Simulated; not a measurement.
**Co4N (Pm-3m): convergence test of the k-point mesh in Python**

A script is to give a convergence test of the k-point mesh; the system is Co4N (Pm-3m).

Program: the Python package of the program. Level of theory: DFT PBEsol+D3(BJ) with three-body term, plane waves, PAW. These are calculated values, not measurements.

### Step 1. The system

It takes space group Pm-3m (No. 221, cubic). The conventional cell has a = 3.710 Å, b = 3.710 Å, c = 3.710 Å, α = 90.00°, β = 90.00°, γ = 90.00°. Around Co (site symmetry 4/mmm) lie 2 N at 1.85 Å. Around Co (site symmetry m-3m) lie 12 Co at 2.62 Å. Around N (site symmetry m-3m) lie 6 Co at 1.85 Å.

The script holds or builds the structure itself.

### Step 2. Script

kconv_co4n.py

```python
import warnings

import dft as az

XC = 'pbesol'
DISPERSION = 'd3bjatm'

warnings.simplefilter('ignore', az.DeckWarning)

structure = (
    az.Lattice.cubic(3.70953065)
    .space_group(221)
    .atom('Co', (0.5, 0.0, 0.0))
    .atom('Co', (0.5, 0.5, 0.5))
    .atom('N', (0.0, 0.0, 0.0))
    .moments(Co=2.5)
)

job = (
    structure.calculation()
    .spin('collinear')
    .functional(XC, dispersion=DISPERSION)
    .occupations(az.OccupationsMethod.GAUSSIAN, width=100 * az.meV)
    .pseudopotentials('paw')
    .stress()
)

rows = []
for value in [(2, 2, 2), (3, 3, 3), (4, 4, 4), (5, 5, 5), (6, 6, 6), (8, 8, 8)]:
    summary = job.kpoints(*value).run().report
    rows.append((value, summary['free_energy_ev'] / len(summary['lattice']['sites']), summary['n_iterations'], sum(summary['stress_gpa'][i][i] for i in range(3)) / 3, summary['magnetization_mub'], summary['n_kpoints']))

print('        mesh   F/atom (eV)    iterations       P (GPa)  moment (muB)      k-points')
for row in rows:
    print(f'{str(row[0]):>12s}  {row[1]:12.5f}  {row[2]:12d}  {row[3]:12.3f}  {row[4]:12.3f}  {row[5]:12d}')

for row in rows[:-1]:
    shift = 1000 * (row[1] - rows[-1][1])
    print(f'{row[0]}: {shift:+.2f} meV/atom' + ('  (within 5 meV)' if abs(shift) < 5 else ''))
```

### Step 3. What the engine is handed

The package turns the script's settings into the engine's input (first run):

```yaml
crystal:
  lattice:
    bravais: cubic
    a: 3.70953065
  space_group: 221
  atoms:
    - { symbol: Co, position: [0.5, 0.0, 0.0] }
    - { symbol: Co, position: [0.5, 0.5, 0.5] }
    - { symbol: "N", position: [0.0, 0.0, 0.0] }
kpoints:
  mp_grid:
    grid: [2, 2, 2]
hamiltonian:
  xc: pbesol
  dispersion: d3bjatm
  pseudopotentials:
    kind: paw
magnetization:
  spin_polarized: true
  per_species:
    Co: 2.5
scf:
  occupations:
    method: gaussian
    width: 0.1
output:
  stress: true
```

### Step 4. Running it

Started as:

```
$ python kconv_co4n.py
```

Output:

```text
        mesh   F/atom (eV)    iterations       P (GPa)  moment (muB)      k-points
   (2, 2, 2)   -4150.22778            15       -10.355         6.855             4
   (3, 3, 3)   -4150.31289            21       -12.045         5.815             4
   (4, 4, 4)   -4150.33485            15       -11.098         6.444            10
   (5, 5, 5)   -4150.33277            15       -11.880         6.133            10
   (6, 6, 6)   -4150.33332            15       -11.692         6.206            20
   (8, 8, 8)   -4150.33323            16       -11.458         6.258            35
(2, 2, 2): +105.45 meV/atom
(3, 3, 3): +20.34 meV/atom
(4, 4, 4): -1.61 meV/atom  (within 5 meV)
(5, 5, 5): +0.47 meV/atom  (within 5 meV)
(6, 6, 6): -0.09 meV/atom  (within 5 meV)
```

Run time: 97 s. Hardware: 1 thread of Arm Neoverse N1, shared host; peak memory 0.54 GiB.

### Step 5. What changed from run to run

The engine's inputs for some of the other runs:

Run 2, against run 1:

```diff
@@ -12 +12 @@
-    grid: [2, 2, 2]
+    grid: [3, 3, 3]
```

Run 5, against run 1:

```diff
@@ -12 +12 @@
-    grid: [2, 2, 2]
+    grid: [6, 6, 6]
```

Run 6, against run 1:

```diff
@@ -12 +12 @@
-    grid: [2, 2, 2]
+    grid: [8, 8, 8]
```

### Step 6. What each run gave

One row for each of the 6 runs:

```tsv
run	k mesh	energy from run 6 (meV/atom)	pressure (GPa)	moment (μB/cell)	SCF cycles	CPU time (s)
1	[2, 2, 2]	105.45	-10.35	6.85	15	6.7
2	[3, 3, 3]	20.34	-12.05	5.81	21	8.2
3	[4, 4, 4]	-1.61	-11.10	6.44	15	12
4	[5, 5, 5]	0.47	-11.88	6.13	15	12
5	[6, 6, 6]	-0.09	-11.69	6.21	15	21
6	[8, 8, 8]	0.00	-11.46	6.26	16	36
```

Energies are free energies F = E - TS of the smeared occupations. 

### Step 7. Outcome

| quantity | value |
| --- | --- |
| runs compared | 6 |
| last run but one, from the last | -0.09 meV/atom |
| within 5 meV/atom of the last run from | [4, 4, 4] |

From 4×4×4 on it stays within 5 meV an atom of the value at 8×8×8; the first row (2×2×2) is off by 105.4 meV and the last but one by 0.09 meV. This holds for F at a smearing of 0.1 eV; a narrower one needs a denser mesh. It goes up and down, since the sum over k-points isn't variational. The pressure moves from -10.35 to -11.46 GPa. The last run costs about 5.4 times the first. Notes:
- The overall sign of a collinear moment is arbitrary, and semilocal functionals can give small moments to compounds that are paramagnetic.
- Pressure is positive in compression.
- At these settings the cell as given stands under about -11 GPa, so it isn't at this functional's equilibrium volume.
- This cell is a computed structure, which may not be the phase found in nature.
- Shifts are counted from the finest mesh, which is itself no proven limit.
